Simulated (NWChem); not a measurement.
# SnS (Cmmm) in NWChem: a series of runs

One crystal, SnS, is run at these levels: LDA, revPBE+D3; tasks: equation of state, phonons.

All numbers are computed with NWChem 7.2.2; they aren't measurements. Logs are shortened: lines on timing, memory, paths and dates and some standing lists are left out, and cuts for length are marked.

### Step 1. Starting point

Symmetry: Cmmm, No. 65, orthorhombic system. The conventional cell has a = 3.709 Å, b = 5.301 Å, c = 5.194 Å, α = 90.00°, β = 90.00°, γ = 90.00°. Sn (site symmetry mmm) is surrounded by 4 S at 3.19 Å and 4 Sn at 3.23 Å. Around S (site symmetry mmm) lie 4 Sn at 3.19 Å and 4 S at 3.23 Å.

The cell was built by a generator and needn't be a form met in nature.

### Step 2. Equation of state, LDA

Contents of sns.nw:

```
start sns
title "SnS eos"
memory heap 1500 mb stack 500 mb global 100 mb
set nwpw:incell .false.
geometry units angstrom nocenter noautosym noautoz print
  system crystal
    lattice_vectors
         1.8164559058   -2.5962054002    0.0000000000
         1.8164559058    2.5962054002    0.0000000000
         0.0000000000    0.0000000000    5.0881447325
  end
  Sn  0.0000000000  0.0000000000  0.0000000000
  S  -0.5000000000 -0.5000000000 -0.5000000000
end
nwpw
  simulation_cell
    ngrid 24 24 40
  end
  xc lda
  cutoff 30.0
  ewald_ncut 8
  ewald_rcut 3.0
  monkhorst-pack 4 4 2
  smear 0.0018375 fermi orbitals 5
  scf pulay alpha 0.5 iterations 5 outer_iterations 1
  loop 10 10
  tolerances 1e-08 1e-08
end
set includestress .true.
task band gradient
geometry units angstrom nocenter noautosym noautoz print
  system crystal
    lattice_vectors
         1.8292482703   -2.6144891392    0.0000000000
         1.8292482703    2.6144891392    0.0000000000
         0.0000000000    0.0000000000    5.1239779183
  end
  Sn  0.0000000000  0.0000000000  0.0000000000
  S  -0.5000000000 -0.5000000000 -0.5000000000
end
task band gradient
geometry units angstrom nocenter noautosym noautoz print
  system crystal
    lattice_vectors
         1.8418641743   -2.6325206686    0.0000000000
         1.8418641743    2.6325206686    0.0000000000
         0.0000000000    0.0000000000    5.1593168138
  end
  Sn  0.0000000000  0.0000000000  0.0000000000
  S  -0.5000000000 -0.5000000000 -0.5000000000
end
task band gradient
geometry units angstrom nocenter noautosym noautoz print
  system crystal
    lattice_vectors
         1.8543095800   -2.6503085100    0.0000000000
         1.8543095800    2.6503085100    0.0000000000
         0.0000000000    0.0000000000    5.1941781200
  end
  Sn  0.0000000000  0.0000000000  0.0000000000
  S  -0.5000000000 -0.5000000000 -0.5000000000
end
task band gradient
geometry units angstrom nocenter noautosym noautoz print
  system crystal
    lattice_vectors
         1.8665901338   -2.6678607335    0.0000000000
         1.8665901338    2.6678607335    0.0000000000
         0.0000000000    0.0000000000    5.2285776531
  end
  Sn  0.0000000000  0.0000000000  0.0000000000
  S  -0.5000000000 -0.5000000000 -0.5000000000
end
task band gradient
geometry units angstrom nocenter noautosym noautoz print
  system crystal
    lattice_vectors
         1.8787111886   -2.6851849899    0.0000000000
         1.8787111886    2.6851849899    0.0000000000
         0.0000000000    0.0000000000    5.2625304074
  end
  Sn  0.0000000000  0.0000000000  0.0000000000
  S  -0.5000000000 -0.5000000000 -0.5000000000
end
task band gradient
geometry units angstrom nocenter noautosym noautoz print
  system crystal
    lattice_vectors
         1.8906778245   -2.7022885402    0.0000000000
         1.8906778245    2.7022885402    0.0000000000
         0.0000000000    0.0000000000    5.2960506131
  end
  Sn  0.0000000000  0.0000000000  0.0000000000
  S  -0.5000000000 -0.5000000000 -0.5000000000
end
task band gradient
```

Potentials or basis: NWChem's default library (pspw_default).

Run with:

```console
nwchem sns.nw > sns.out
```

sns.out:

```text
Northwest Computational Chemistry Package (NWChem) 7.2.2
             --------------------------------------------------------

                                NWChem Input Module
                                -------------------

                                      SnS eos
                                      -------

                             Geometry "geometry" -> ""
                             -------------------------

 Output coordinates in angstroms (scale by  1.889725989 to convert to a.u.)

  No.       Tag          Charge          X              Y              Z
 ---- ---------------- ---------- -------------- -------------- --------------
    1 Sn                  50.0000     0.00000000     0.00000000     0.00000000
    2 S                   16.0000     1.81645591     0.00000000     2.54407237

      Lattice Parameters
      ------------------

      lattice vectors in angstroms (scale by  1.889725989 to convert to a.u.)

      a1=<   1.816  -2.596   0.000 >
      a2=<   1.816   2.596   0.000 >
      a3=<   0.000   0.000   5.088 >
      a=       3.169 b=      3.169 c=       5.088
      alpha=  90.000 beta=  90.000 gamma= 110.042
      omega=    48.0

      reciprocal lattice vectors in a.u.

      b1=<   0.915  -0.640   0.000 >
      b2=<   0.915   0.640  -0.000 >
      b3=<  -0.000   0.000   0.653 >

      Atomic Mass
      -----------

      Sn               117.901800
      S                 31.972070

          **********************************************************
[... 12 lines left out ...]
          **********************************************************
          ================ input data ========================
 Generating 1d pseudopotential for Sn

 Generated formatted_filename: ./Sn.cpp
 Generating 1d pseudopotential for S

 Generated formatted_filename: ./S.cpp
 random planewave guess, initial psi:sns.movecs
-   spin, nalpha, nbeta: 1   10    0

 input psi filename:./sns.movecs

 options:
      boundary conditions  = periodic    (version3)
      electron spin        = restricted
      exchange-correlation = LDA (Vosko et al) parameterization

 elements involved in the cluster:
      1: Sn  core charge: 4.0  lmax=1
             comment    : Troullier-Martins pseudopotential
             pseudpotential type            :   0
             highest angular component      :   1
             local potential used           :   0
             number of non-local projections:   3
             semicore corrections included  :  1.970 (radius)  3.166 (charge)
             cutoff =   2.283   2.283
      2: S   core charge: 6.0  lmax=2
             comment    : Hamann pseudopotential
             pseudpotential type            :   0
             highest angular component      :   2
             local potential used           :   2
             number of non-local projections:   4
             cutoff =   0.843   0.955   0.955

 total charge:   0.000

 atomic composition:
     Sn  :  1     S   :  1

 number of electrons: spin up=    5.00  spin down=    5.00 (Fourier space)
 number of orbitals:  spin up=      10  spin down=      10 (Fourier space)

 supercell:
      lattice:    a1=<   3.433  -4.906   0.000 >
                  a2=<   3.433   4.906   0.000 >
                  a3=<   0.000   0.000   9.615 >
      reciprocal: b1=<   0.915  -0.640   0.000 >
                  b2=<   0.915   0.640  -0.000 >
                  b3=<  -0.000   0.000   0.653 >
      lattice:    a=       5.988 b=      5.988 c=       9.615
                  alpha=  90.000 beta=  90.000 gamma= 110.042
                  omega=       323.9

      Ewald summation: cut radius=    3.00  and  8
                       Madelung Wigner-Seitz=    1.59971801 (alpha=    2.57873256 rs= 4.26010614)

 brillouin zone:
      number of zone points:    16 (reduced from 16 zone points without symmetry)
      weight=   0.062  ks=<   0.375   0.375   0.250 >, k=<   0.686   0.000   0.163>
      weight=   0.062  ks=<   0.125   0.375   0.250 >, k=<   0.458   0.160   0.163>
      weight=   0.062  ks=<  -0.125   0.375   0.250 >, k=<   0.229   0.320   0.163>
      weight=   0.062  ks=<  -0.375   0.375   0.250 >, k=<   0.000   0.480   0.163>
      [... further points ...]

 computational grids:
      density     cutoff= 60.000  fft=  24x  24x  40(     7167 waves     7167 per task)
      wavefnc   1 cutoff= 30.000  fft=  24x  24x  40(     2520 waves     2520 per task)
      wavefnc   2 cutoff= 30.000  fft=  24x  24x  40(     2532 waves     2532 per task)
      wavefnc   3 cutoff= 30.000  fft=  24x  24x  40(     2538 waves     2538 per task)
      [... further points ...]

[... 8 lines left out ...]
      scf algorithm        = Johnson-Pulay mixing (15 histories)
      scf mixing type      = density
      scf mixing parameter = 0.5000
      Kerker damping       = 0.0000

[... 8 lines left out ...]
    iter.           Energy         DeltaE       DeltaRho        DeltaV
    ---------------------------------------------------------------------
       1   -0.1079044387E+02   -0.20653E+01    0.33159E+00    0.33159E+00
       2   -0.1458582226E+02   -0.37954E+01    0.80050E-02    0.10015E-01
       3   -0.1490127894E+02   -0.31546E+00    0.43019E-02    0.42704E-02
       4   -0.1488983291E+02    0.11446E-01    0.26994E-02    0.54071E-02
       5   -0.1488845133E+02    0.13816E-02    0.17283E-02    0.46216E-02
       6   -0.1500773025E+02   -0.11928E+00    0.42409E-04    0.71460E-04
[... 15 lines left out ...]
      22   -0.1500913521E+02    0.22070E-08    0.60041E-11    0.21935E-12
      23   -0.1500913521E+02   -0.13558E-08    0.37558E-11    0.71433E-12
    - Writing fractional density.
      Filename:./sns.rho
  *** tolerance ok.    iteration terminated.

          =============  summary of results  =================

 number of electrons: spin up=    5.00000  down=    5.00000 (real space)

 total     energy    :  -0.1500913521E+02 (   -0.75046E+01/ion)
 total orbital energy:   0.1137524211E+00
 hartree   energy    :   0.1430932557E+01
 exc-corr  energy    :  -0.4564694781E+01
 ion-ion   energy    :  -0.1346904577E+02 (   -0.67345E+01/ion)
 smearing  energy    :  -0.7204205064E-03

 K.S. kinetic energy :   0.4734673258E+01
 K.S. V_l  energy    :  -0.5490368982E+01
 K.S. V_nl energy    :   0.2350088912E+01
 K.S. V_Hart energy  :   0.2861865113E+01
 K.S. V_xc energy    :  -0.4342505316E+01
 K.S. V_so energy    :   0.0000000000E+00
 Virial Coefficient  :  -0.9759744804E+00

 Fermi energy =     0.1925824E+00 (   5.240eV)

 Brillouin zone point:      1
    weight=  0.062500
    k     =<   0.375   0.375   0.250> . <b1,b2,b3>
          =<   0.686   0.000   0.163>

 orbital energies:
     0.3328972E+00 (   9.059eV) occ=0.000
     0.2334139E+00 (   6.352eV) occ=0.000
     0.1520661E+00 (   4.138eV) occ=1.000
     0.1289483E+00 (   3.509eV) occ=1.000
     0.8995757E-01 (   2.448eV) occ=1.000
     0.5598391E-01 (   1.523eV) occ=1.000
     0.1889927E-01 (   0.514eV) occ=1.000
    -0.2126681E+00 (  -5.787eV) occ=1.000

 Brillouin zone point:      2
    weight=  0.062500
    k     =<   0.125   0.375   0.250> . <b1,b2,b3>
          =<   0.458   0.160   0.163>

 orbital energies:
     0.3307100E+00 (   8.999eV) occ=0.000
     0.2933473E+00 (   7.982eV) occ=0.000
     0.1932856E+00 (   5.260eV) occ=0.405
     0.1587805E+00 (   4.321eV) occ=1.000
     0.9925605E-01 (   2.701eV) occ=1.000
     0.4830591E-01 (   1.314eV) occ=1.000
    -0.4512150E-01 (  -1.228eV) occ=1.000
    -0.2326488E+00 (  -6.331eV) occ=1.000

 Brillouin zone point:      3
    weight=  0.062500
    k     =<  -0.125   0.375   0.250> . <b1,b2,b3>
          =<   0.229   0.320   0.163>

 orbital energies:
     0.3774987E+00 (  10.272eV) occ=0.000
     0.3167685E+00 (   8.620eV) occ=0.000
     0.2041919E+00 (   5.556eV) occ=0.002
     0.1764573E+00 (   4.802eV) occ=1.000
     0.1309811E+00 (   3.564eV) occ=1.000
     0.6211745E-01 (   1.690eV) occ=1.000
    -0.6689131E-01 (  -1.820eV) occ=1.000
    -0.2431843E+00 (  -6.617eV) occ=1.000

 Brillouin zone point:      4
    weight=  0.062500
    k     =<  -0.375   0.375   0.250> . <b1,b2,b3>
          =<   0.000   0.480   0.163>

 orbital energies:
     0.3262123E+00 (   8.877eV) occ=0.000
     0.2952547E+00 (   8.034eV) occ=0.000
     0.1954757E+00 (   5.319eV) occ=0.172
     0.1474206E+00 (   4.012eV) occ=1.000
     0.1407254E+00 (   3.829eV) occ=1.000
     0.7150502E-01 (   1.946eV) occ=1.000
    -0.2843329E-01 (  -0.774eV) occ=1.000
    -0.2250922E+00 (  -6.125eV) occ=1.000

 [... further points or orbitals ...]
 Total BAND energy   :  -0.1500913521E+02

========================
= Gradient calculation =
========================

Translation force removed: (    0.00000   -0.00000    0.00000)

          =============  Ion Gradients =================
 Ion Forces:
        1 Sn   (   -0.00000    0.00000   -0.00000 )
        2 S    (    0.00000   -0.00000    0.00002 )
        C.O.M. (   -0.00000   -0.00000   -0.00000 )
          ===============================================
          |F|       =   0.168512E-04
          |F|/nion  =   0.842561E-05
          max|Fatom|=   0.162638E-04 (   0.001eV/Angstrom)

 Generated formatted_stress_filename: ./Sn.cpp2

 Generated formatted_stress_filename: ./S.cpp2

======================
= Stress calculation =
======================

          ============= total gradient ==============
      S =  (    0.04484    0.04484    0.00000 )
           (   -0.03375    0.03375   -0.00000 )
           (    0.00000    0.00000    0.02207 )
          ===================================================
          |S|      = 0.82384E-01

       dE/da     =     0.05336
       dE/db     =     0.05336
       dE/dc     =     0.02207
       dE/dalpha =    -0.00000
       dE/dbeta  =    -0.00000
       dE/dgamma =    -0.10413

 output psi filename:./sns.movecs

                                NWChem Input Module
                                -------------------

                         Geometry "geometry" -> "        "
                         ---------------------------------

 Output coordinates in angstroms (scale by  1.889725989 to convert to a.u.)

  No.       Tag          Charge          X              Y              Z
 ---- ---------------- ---------- -------------- -------------- --------------
    1 Sn                  50.0000     0.00000000     0.00000000     0.00000000
    2 S                   16.0000     1.82924827     0.00000000     2.56198896

      Lattice Parameters
      ------------------

      lattice vectors in angstroms (scale by  1.889725989 to convert to a.u.)

      a1=<   1.829  -2.614   0.000 >
      a2=<   1.829   2.614   0.000 >
      a3=<   0.000   0.000   5.124 >
      a=       3.191 b=      3.191 c=       5.124
      alpha=  90.000 beta=  90.000 gamma= 110.042
      omega=    49.0

      reciprocal lattice vectors in a.u.

      b1=<   0.909  -0.636   0.000 >
      b2=<   0.909   0.636  -0.000 >
      b3=<  -0.000   0.000   0.649 >
[... 781 lines left out ...]
 Fermi energy =     0.1472661E+00 (   4.007eV)

 [... levels ...]
 Total BAND energy   :  -0.1497613124E+02

 Total PSPW energy (charge correction - E + 0.5*q**2*mandelung/rs) :  -0.1497613124E+02

========================
= Gradient calculation =
========================

Translation force removed: (   -0.00000    0.00000    0.00000)

          =============  Ion Gradients =================
 Ion Forces:
        1 Sn   (    0.00000    0.00000   -0.00000 )
        2 S    (   -0.00000   -0.00000    0.00000 )
        C.O.M. (    0.00000   -0.00000   -0.00000 )
          ===============================================
          |F|       =   0.165577E-08
          |F|/nion  =   0.827887E-09
          max|Fatom|=   0.159806E-08 (   0.000eV/Angstrom)

 Generated formatted_stress_filename: ./Sn.cpp2
 Generated formatted_stress_filename: ./S.cpp2

======================
= Stress calculation =
======================

          ============= total gradient ==============
      S =  (    0.03947    0.03947    0.00000 )
           (   -0.02702    0.02702    0.00000 )
           (    0.00000    0.00000    0.02518 )
          ===================================================
          |S|      = 0.72185E-01

       dE/da     =     0.04477
       dE/db     =     0.04477
       dE/dc     =     0.02518
       dE/dalpha =    -0.00000
       dE/dbeta  =    -0.00000
       dE/dgamma =    -0.10504

 output psi filename:./sns.movecs
```

It took 6.8 min on 1 thread of Arm Neoverse V1, shared host; peak memory 0.17 GiB.

The run converged, but some of its settings lie outside the range that counts as converged, so its numbers aren't taken as properties of the crystal.

Results:

| Quantity | Value |
| --- | --- |
| Equilibrium volume | outside the volumes run |

Caveat: the k mesh is coarse (spacing up to 0.60 Å⁻¹), so the values aren't converged; potentials of this library can shift pressures by several GPa and gaps by up to half an eV, enough to turn an indirect gap into a direct one.

### Step 3. Equation of state, LDA

sns.nw, as its differences from that of step 2:

```diff
@@ -22,2 +22,6 @@
   ewald_rcut 3.0
+  pseudopotentials
+    S library HGH_LDA
+    Sn library HGH_LDA
+  end
   monkhorst-pack 4 4 2
@@ -28,4 +32,3 @@
 end
-set includestress .true.
-task band gradient
+task band energy
 geometry units angstrom nocenter noautosym noautoz print
@@ -40,3 +43,3 @@
 end
-task band gradient
+task band energy
 geometry units angstrom nocenter noautosym noautoz print
@@ -51,3 +54,3 @@
 end
-task band gradient
+task band energy
 geometry units angstrom nocenter noautosym noautoz print
@@ -62,3 +65,3 @@
 end
-task band gradient
+task band energy
 geometry units angstrom nocenter noautosym noautoz print
@@ -73,3 +76,3 @@
 end
-task band gradient
+task band energy
 geometry units angstrom nocenter noautosym noautoz print
@@ -84,3 +87,3 @@
 end
-task band gradient
+task band energy
 geometry units angstrom nocenter noautosym noautoz print
@@ -95,2 +98,2 @@
 end
-task band gradient
+task band energy
```

Potentials or basis: NWChem's HGH_LDA library.

Run with:

```console
nwchem sns.nw > sns.out
```

Wall time 4.3 min (1 thread of Arm Neoverse V1, shared host); peak memory 0.19 GiB.

The run converged, but some of its settings lie outside the range that counts as converged, so its numbers aren't taken as properties of the crystal.

Results:

```yaml
Equilibrium_volume: outside the volumes run
```

Caveat: the k mesh is coarse (spacing up to 0.60 Å⁻¹), so the values aren't converged; HGH potentials are hard and often keep d shells in the core, so these values are rough.

(Part 1 of 2 ends here.)
